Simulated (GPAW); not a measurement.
# VAs (Pm-3m) in GPAW: reference runs

Reference runs on VAs: the cell as given.

All numbers are computed with GPAW 26.7.0; they aren't measurements. Logs are shortened: lines on timing, memory, paths and dates and some standing lists are left out, and cuts for length are marked. The log counts tension as positive stress, the text compression.

## Step 1: The structure

Symmetry: Pm-3m, No. 221, cubic system. The conventional cell has a = 3.068 Å, b = 3.068 Å, c = 3.068 Å, α = 90.00°, β = 90.00°, γ = 90.00°. V (site symmetry m-3m) is surrounded by 8 As at 2.66 Å. As (site symmetry m-3m) has 8 V at 2.66 Å as nearest neighbours.

The cell was built by a generator and needn't be a form met in nature.

## Step 2: Single point, PBE, collinear spin, ferromagnetic start

File run.py:

```python
from ase import Atoms
from ase.dft.bandgap import bandgap
from ase.io import write
from ase.units import Bohr, GPa
from gpaw import GPAW, PW
from gpaw.elf import elf_from_dft_calculation

atoms = Atoms(['V', 'As'],
              cell=[[3.06811, 0.0, 0.0],
                    [0.0, 3.06811, 0.0],
                    [0.0, 0.0, 3.06811]],
              scaled_positions=[[0.0, 0.0, 0.0],
                                [0.5, 0.5, 0.5]],
              pbc=True)
atoms.set_initial_magnetic_moments([2.0, 0.0])

calc = GPAW(mode=PW(600),
            xc='PBE',
            kpts={'size': (9, 9, 9), 'gamma': True},
            occupations={'name': 'fermi-dirac', 'width': 0.05},
            nbands=19,
            convergence={'density': 1e-05, 'energy': 1e-05},
            maxiter=150,
            txt='gpaw.txt')
atoms.calc = calc
energy = atoms.get_potential_energy()
forces = atoms.get_forces()
stress = atoms.get_stress()
calc.write('gs.gpw')
write('result.traj', atoms)
print(f'Energy: {energy:.6f} eV')
print('Forces (eV/A):')
print(forces.round(4))
print('Stress (GPa):', (stress / GPa).round(3))
print('Moments:', calc.get_magnetic_moments().round(3))
print('Fermi level:', round(calc.get_fermi_level(), 4), 'eV')
print(f'Gap: {bandgap(calc)[0]:.4f} eV, direct: {bandgap(calc, direct=True)[0]:.4f} eV')

# fields on the real-space grid
write('density.cube', atoms, data=calc.get_pseudo_density() * Bohr**3)
write('potential.cube', atoms, data=calc.get_electrostatic_potential())
write('spin.cube', atoms, data=(calc.get_pseudo_density(spin=0) - calc.get_pseudo_density(spin=1)) * Bohr**3)
write('elf.cube', atoms, data=elf_from_dft_calculation(calc).data)
```

Potentials or basis: GPAW PAW data sets (gpaw-data 1.2.1), pw.

The run is started by

```console
$ OMP_NUM_THREADS=1 python run.py
```

gpaw.txt:

```text
__  _  _
 | _ |_)|_||  |
 |__||  | ||/\| - 26.7.0

Input parameters:
  mode=PW(ecut=600.0),
  convergence={'density': 1e-05, 'energy': 1e-05},
  kpts=MonkhorstPack(size=(9, 9, 9), gamma=True),
  maxiter=150,
  nbands=19,
  occupations=Occupations(name='fermi-dirac', width=0.05),
  xc=XC(name='PBE')

Diagonalizing LCAO Hamiltonian
Converting LCAO to pw mode
   .-------.
  /|       |
 * |       |
 | |  As   |
 | .-------.
 |/       /
 V-------*

Atoms  # Å, Bohr magnetons
|   | symbol |        x |        y |        z |    initial magnetic moments |
|---|--------|----------|----------|----------|-----------------------------|
| 0 |      V | 0.000000 | 0.000000 | 0.000000 | ( 0.0000,  0.0000,  2.0000) |
| 1 |     As | 1.534055 | 1.534055 | 1.534055 | ( 0.0000,  0.0000,  0.0000) |

Unit cell  # Å
| periodic |        x |        y |        z |  lengths |    angles |
|----------|----------|----------|----------|----------|-----------|
|      yes | 3.068110 | 0.000000 | 0.000000 | 3.068110 | 90.000000 |
|      yes | 0.000000 | 3.068110 | 0.000000 | 3.068110 | 90.000000 |
|      yes | 0.000000 | 0.000000 | 3.068110 | 3.068110 | 90.000000 |

Number of symmetries: 48
Symmetry operations  # r_c * U_cc + t_c -> r_c
|    | kind |            matrix            |
|----|------|------------------------------|
|  0 |  E   |  1, 0, 0,  0, 1, 0,  0, 0, 1 |
|  1 |  σ   |  1, 0, 0,  0, 1, 0,  0, 0,-1 |
|  2 |  σ   |  1, 0, 0,  0, 0, 1,  0, 1, 0 |
|  3 |  C4  |  1, 0, 0,  0, 0, 1,  0,-1, 0 |
|  4 |  C4  |  1, 0, 0,  0, 0,-1,  0, 1, 0 |
|  5 |  σ   |  1, 0, 0,  0, 0,-1,  0,-1, 0 |
|  6 |  σ   |  1, 0, 0,  0,-1, 0,  0, 0, 1 |
|  7 |  C2  |  1, 0, 0,  0,-1, 0,  0, 0,-1 |
|  8 |  σ   |  0, 1, 0,  1, 0, 0,  0, 0, 1 |
|  9 |  C2  |  0, 1, 0,  1, 0, 0,  0, 0,-1 |
| 10 |  C3  |  0, 1, 0,  0, 0, 1,  1, 0, 0 |
| 11 |  S6  |  0, 1, 0,  0, 0, 1, -1, 0, 0 |
| 12 |  S6  |  0, 1, 0,  0, 0,-1,  1, 0, 0 |
| 13 |  C3  |  0, 1, 0,  0, 0,-1, -1, 0, 0 |
| 14 |  C4  |  0, 1, 0, -1, 0, 0,  0, 0, 1 |
| 15 |  S4  |  0, 1, 0, -1, 0, 0,  0, 0,-1 |
| 16 |  C3  |  0, 0, 1,  1, 0, 0,  0, 1, 0 |
| 17 |  S6  |  0, 0, 1,  1, 0, 0,  0,-1, 0 |
| 18 |  σ   |  0, 0, 1,  0, 1, 0,  1, 0, 0 |
| 19 |  C4  |  0, 0, 1,  0, 1, 0, -1, 0, 0 |
| 20 |  C2  |  0, 0, 1,  0,-1, 0,  1, 0, 0 |
| 21 |  S4  |  0, 0, 1,  0,-1, 0, -1, 0, 0 |
| 22 |  S6  |  0, 0, 1, -1, 0, 0,  0, 1, 0 |
| 23 |  C3  |  0, 0, 1, -1, 0, 0,  0,-1, 0 |
| 24 |  S6  |  0, 0,-1,  1, 0, 0,  0, 1, 0 |
| 25 |  C3  |  0, 0,-1,  1, 0, 0,  0,-1, 0 |
| 26 |  C4  |  0, 0,-1,  0, 1, 0,  1, 0, 0 |
| 27 |  σ   |  0, 0,-1,  0, 1, 0, -1, 0, 0 |
| 28 |  S4  |  0, 0,-1,  0,-1, 0,  1, 0, 0 |
| 29 |  C2  |  0, 0,-1,  0,-1, 0, -1, 0, 0 |
| 30 |  C3  |  0, 0,-1, -1, 0, 0,  0, 1, 0 |
| 31 |  S6  |  0, 0,-1, -1, 0, 0,  0,-1, 0 |
| 32 |  C4  |  0,-1, 0,  1, 0, 0,  0, 0, 1 |
| 33 |  S4  |  0,-1, 0,  1, 0, 0,  0, 0,-1 |
| 34 |  S6  |  0,-1, 0,  0, 0, 1,  1, 0, 0 |
| 35 |  C3  |  0,-1, 0,  0, 0, 1, -1, 0, 0 |
| 36 |  C3  |  0,-1, 0,  0, 0,-1,  1, 0, 0 |
| 37 |  S6  |  0,-1, 0,  0, 0,-1, -1, 0, 0 |
| 38 |  σ   |  0,-1, 0, -1, 0, 0,  0, 0, 1 |
| 39 |  C2  |  0,-1, 0, -1, 0, 0,  0, 0,-1 |
| 40 |  σ   | -1, 0, 0,  0, 1, 0,  0, 0, 1 |
| 41 |  C2  | -1, 0, 0,  0, 1, 0,  0, 0,-1 |
| 42 |  C2  | -1, 0, 0,  0, 0, 1,  0, 1, 0 |
| 43 |  S4  | -1, 0, 0,  0, 0, 1,  0,-1, 0 |
| 44 |  S4  | -1, 0, 0,  0, 0,-1,  0, 1, 0 |
| 45 |  C2  | -1, 0, 0,  0, 0,-1,  0,-1, 0 |
| 46 |  C2  | -1, 0, 0,  0,-1, 0,  0, 0, 1 |
| 47 |  i   | -1, 0, 0,  0,-1, 0,  0, 0,-1 |

BZ-sampling:
  Number of BZ points: 729
  Number of IBZ points: 35

  Monkhorst-Pack size: [9, 9, 9]
  Monkhorst-Pack shift: [0, 0, 0]

K-points  # in reciprocal-cell coordinates
|     |                                coordinates |     weight |
|-----|--------------------------------------------|------------|
|   0 | (  0.00000000,   0.00000000,   0.00000000) | 0.00137174 |
|   1 | (  0.11111111,   0.00000000,   0.00000000) | 0.00823045 |
|   2 | (  0.11111111,   0.11111111,   0.00000000) | 0.01646091 |
|   3 | (  0.11111111,   0.11111111,   0.11111111) | 0.01097394 |
|   4 | (  0.22222222,   0.00000000,   0.00000000) | 0.00823045 |
|   5 | (  0.22222222,   0.11111111,   0.00000000) | 0.03292181 |
|   6 | (  0.22222222,   0.11111111,   0.11111111) | 0.03292181 |
|   7 | (  0.22222222,   0.22222222,   0.00000000) | 0.01646091 |
|   8 | (  0.22222222,   0.22222222,   0.11111111) | 0.03292181 |
|   9 | (  0.22222222,   0.22222222,   0.22222222) | 0.01097394 |
| ... |                                            |            |
|  34 | (  0.44444444,   0.44444444,   0.44444444) | 0.01097394 |

Plane wave coefficients: 977
Cutoff: 600.0 eV

Spin-components: 2 (collinear spins)
Bands:           19
Projectors:      11
Spin-degeneracy: 1
Datatype:        complex128

Parallelization:
  kpt:    1
  domain: 1
  band:   1

Density:
  Valence electrons: 18.0
  Components: 2
  Grid points: [18 18 18]
  Charge: 0.0  # |e|

Potential:
  Grid points: [18 18 18]

species:
  V:
    name:    Vanadium
    Z:       23.0
    valence: 13
    core:    10
    charge:  0.0  # [|e|]
    compensation charges:
      type: gauss
      rc: 0.37  # [Å]
      lmax: 2
    cutoffs:
      filter: 2.14  # [Å]
      core: 0.96  # [Å]
    projectors
    | kind |    occ | energy [eV] | rcut [Å] |
    |------|--------|-------------|----------|
    |   3s |  2.000 |     -70.222 |    1.254 |
    |   4s |  2.000 |      -4.702 |    1.254 |
    |   3p |  6.000 |     -44.043 |    1.281 |
    |   4p |  0.000 |      -1.444 |    1.281 |
    |   3d |  3.000 |      -5.164 |    1.169 |
    |    d |        |      22.047 |    1.169 |

    Using partial waves for V as LCAO basis

  As:
    name:    Arsenic
    Z:       33.0
    valence: 5
    core:    28
    charge:  0.0  # [|e|]
    compensation charges:
      type: gauss
      rc: 0.33  # [Å]
      lmax: 2
    cutoffs:
      filter: 1.87  # [Å]
      core: 2.96  # [Å]
    projectors
    | kind |    occ | energy [eV] | rcut [Å] |
    |------|--------|-------------|----------|
    |   4s |  2.000 |     -14.487 |    1.058 |
    |   4p |  3.000 |      -5.196 |    1.058 |
    |    s |        |      12.725 |    1.058 |
    |    p |        |      22.016 |    1.058 |
    |    d |        |       0.000 |    1.058 |

    Using partial waves for As as LCAO basis

Reference energy: -87323.469162  # eV

eigensolver:
  PPCG
  Converge bands: occupied
  niter=2

density mixing:
  MSR1-Mixer
  Pratt-step length: 0.05
  Maximum mixing coefficient: 0.75
  Old densities: 10
  SVD Regularization: 0.005
  Good broyden scale: 1.0
  Trust region scale: 1.0
  Backstep threshold: 4.0
  History deletion threshold: 6.0
  Fourier metric: weight=20.0, sigma=0.015

occupation numbers:
  Fermi-Dirac:
    width: 0.0500  # eV

poisson solver:
  ecut: 4800.0  # eV

xc functional:
  name: PBE with 2 nearest neighbor stencil

convergence criteria:
- Maximum integral of absolute [dens]ity change: 1e-05 electrons / valence electron
- Maximum [total energy] change in last 3 cyles: 1e-05 eV / valence electron
- Maximum integral of absolute [eigenst]ate change: 4e-08 eV^2 / valence electron
maximum number of iterations: 150

SCF iterations
|iter     | |      energy | eigst |  dens |  magmom |
|---------|-|-------------|-------|-------|---------|
|iter:   1| |  -13.363474 | +0.39 |       |  +2.0039|
|iter:   2| |  -13.364820 | -2.44 | -1.16 |  +1.9649|
|iter:   3| |  -13.457929 | -2.46 | -1.18 |  +1.3054|
|iter:   4| |  -13.574276 | -2.11 | -1.39 |  +0.9932|
|iter:   5| |  -13.526511 | -2.45 | -1.35 |  +0.7082|
|iter:   6| |  -13.556416 | -3.06 | -1.59 |  +0.1211|
|iter:   7| |  -13.560268 | -3.37 | -1.92 |  +0.3350|
|iter:   8| |  -13.563495 | -4.23 | -2.03 |  +0.2563|
|iter:   9| |  -13.564635 | -4.31 | -2.46 |  +0.1648|
|iter:  10| |  -13.564772 | -5.34 | -2.90 |  +0.1365|
|iter:  11| |  -13.564955 | -4.63 | -3.03 |  +0.0758|
|iter:  12| |  -13.564991 | -5.24 | -3.46 |  +0.0468|
|iter:  13| |  -13.565001c| -5.85 | -3.71 |  +0.0299|
|iter:  14| |  -13.565005c| -6.15 | -3.87 |  +0.0168|
|iter:  15| |  -13.565007c| -6.05 | -4.09 |  +0.0015|
|iter:  16| |  -13.565008c| -7.76c| -4.79 |  -0.0006|
|iter:  17| |  -13.565008c| -7.97c| -5.26c|  +0.0009|

Converged in 17 steps
Energy contributions relative to reference atoms: (reference = -87323.469162)

Energy contributions:
  Kinetic:          10.316691
  Coulomb:          -8.678100
  Zero:              0.122778
  External:          0.000000
  Xc:              -15.316146
  Entropy:          -0.020460
  Spinorbit:         0.000000
  ----------------------------
  Free energy:     -13.575238
  Extrapolated:    -13.565008

dipole moment: (-7.344566, -7.344566, -7.344566)  # |e|*Ang

Total magnetic moment: (0.000000, 0.000000, 0.000904)

Local magnetic moments
|        x |        y |         z |
|----------|----------|-----------|
| 0.000000 | 0.000000 |  0.000828 |  # V    0
| 0.000000 | 0.000000 | -0.000057 |  # As   1

Fermi level: 10.685
Eigenvalues  # (at kpt = [0.000, 0.000, 0.000])
| band index |      eig [eV] | occ [0-1] |      eig [eV] | occ [0-1] |
|------------|---------------|-----------|---------------|-----------|
|          0 |       -53.689 |     1.000 |       -53.689 |     1.000 |
|          1 |       -27.511 |     1.000 |       -27.510 |     1.000 |
|          2 |       -27.511 |     1.000 |       -27.510 |     1.000 |
|          3 |       -27.511 |     1.000 |       -27.510 |     1.000 |
|          4 |        -3.661 |     1.000 |        -3.661 |     1.000 |
|          5 |         8.628 |     1.000 |         8.629 |     1.000 |
|          6 |         8.628 |     1.000 |         8.629 |     1.000 |
|          7 |        11.404 |     0.000 |        11.404 |     0.000 |
|          8 |        11.404 |     0.000 |        11.404 |     0.000 |
|          9 |        11.404 |     0.000 |        11.404 |     0.000 |
|         10 |        11.590 |     0.000 |        11.591 |     0.000 |
|         11 |        11.590 |     0.000 |        11.591 |     0.000 |
|         12 |        11.590 |     0.000 |        11.591 |     0.000 |
|         13 |        17.114 |     0.000 |        17.115 |     0.000 |
|         14 |        19.733 |     0.000 |        19.734 |     0.000 |
|        ... |               |           |               |           |
|         18 |        30.453 |     0.000 |        30.025 |     0.000 |

No gap
No difference between direct/indirect transitions

Forces  # eV/Ang
|       x |       y |       z |
|---------|---------|---------|
| 0.00000 | 0.00000 | 0.00000 |  # V    0
| 0.00000 | 0.00000 | 0.00000 |  # As   1

Stress tensor  # eV/Ang^3
|         x |         y |         z |
|-----------|-----------|-----------|
| -0.005750 | -0.000000 |  0.000000 |
| -0.000000 | -0.005750 |  0.000000 |
|  0.000000 |  0.000000 | -0.005750 |

# Writing to gs.gpw (mode='')
```

Run time: 39 s. Hardware: 1 thread of Arm Neoverse V2, shared host; peak memory 0.16 GiB.

What came out:

- Free energy: -13.5752 eV
- Pressure: 0.9 GPa
- Band gap on the k mesh: none (metal or under the smearing width)
- Net moment: 0.00 μB per cell
